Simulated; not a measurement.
Elements on the sites of an ideal fcc lattice, at a guessed lattice constant:

```
CELL_PARAMETERS angstrom
-3.90177 3.90177 -3.90177
3.90177 3.90177 3.90177
3.90177 -3.90177 -3.90177
ATOMIC_POSITIONS crystal
Cu 0.75000 0.50000 0.75000
Cu 0.50000 0.25000 0.25000
Cu 0.75000 0.75000 0.50000
Cu 0.25000 0.50000 0.25000
Pd 0.25000 0.25000 0.50000
Pd 0.50000 0.75000 0.75000
Pd 0.00000 0.50000 0.50000
Pd 0.00000 0.00000 0.00000
Ag 0.25000 0.00000 0.75000
Ag 0.00000 0.25000 0.75000
Ag 0.50000 0.00000 0.50000
Ag 0.75000 0.25000 0.00000
Os 0.75000 0.00000 0.25000
Os 0.00000 0.75000 0.25000
Os 0.50000 0.50000 0.00000
Os 0.25000 0.75000 0.00000
```

Cell and atoms were relaxed without symmetry on coarser meshes and computed once more. Level of theory: DFT PBE, scalar-relativistic, plane waves, PAW.

Plane waves to 420 eV, a k mesh through Γ of 6×6×6 on the computed 16-atom cell and Gaussian smearing (0.10 eV); no spin polarisation.

The relaxation ran on 3×3×3 k points with a smearing of 0.1 eV, from sites shaken by 0.02 Å.

Problem. What does the relaxation give?

Solution. A volume of 14.86 Å³/atom and no gap on the mesh. It lies 0.28 eV/atom above the elements' standard states (static lattices, no corrections for gases). The atoms leave their sites by 0.09 Å (root mean square) and 0.17 Å at most, and the cell stretches by up to 1.4 % at fixed volume.

```
CELL_PARAMETERS angstrom
-3.90060 3.82347 -3.87536
3.96522 3.91166 3.89893
3.92233 -3.84704 -3.92066
ATOMIC_POSITIONS crystal
Cu 0.75342 0.51136 0.75431
Cu 0.49568 0.25554 0.24534
Cu 0.74273 0.73448 0.49329
Cu 0.26008 0.50192 0.25166
Pd 0.25454 0.25452 0.50061
Pd 0.49855 0.74263 0.74375
Pd 0.98706 0.49913 0.49786
Pd 0.00810 0.00136 0.00445
Ag 0.24421 0.99288 0.74663
Ag 0.00198 0.25159 0.74897
Ag 0.51078 0.01065 0.50619
Ag 0.75495 0.25301 0.01103
Os 0.74654 0.97231 0.23810
Os 0.99182 0.74807 0.22844
Os 0.51644 0.52801 0.01600
Os 0.26192 0.74972 0.02331
```

The final mesh leaves forces up to 0.10 eV/Å and stresses up to 0.1 GPa: the relaxation ran on a coarser mesh, so the cell's shape, its bonds and its energy belong partly to that mesh.

Spin-orbit coupling is left out, which matters for the bands of heavy elements.

Cost: 2 runs of about 6.4 core-minutes in all (earlier runs that led there not counted), on AMD EPYC 9R45 (Zen 5) (shared hosts).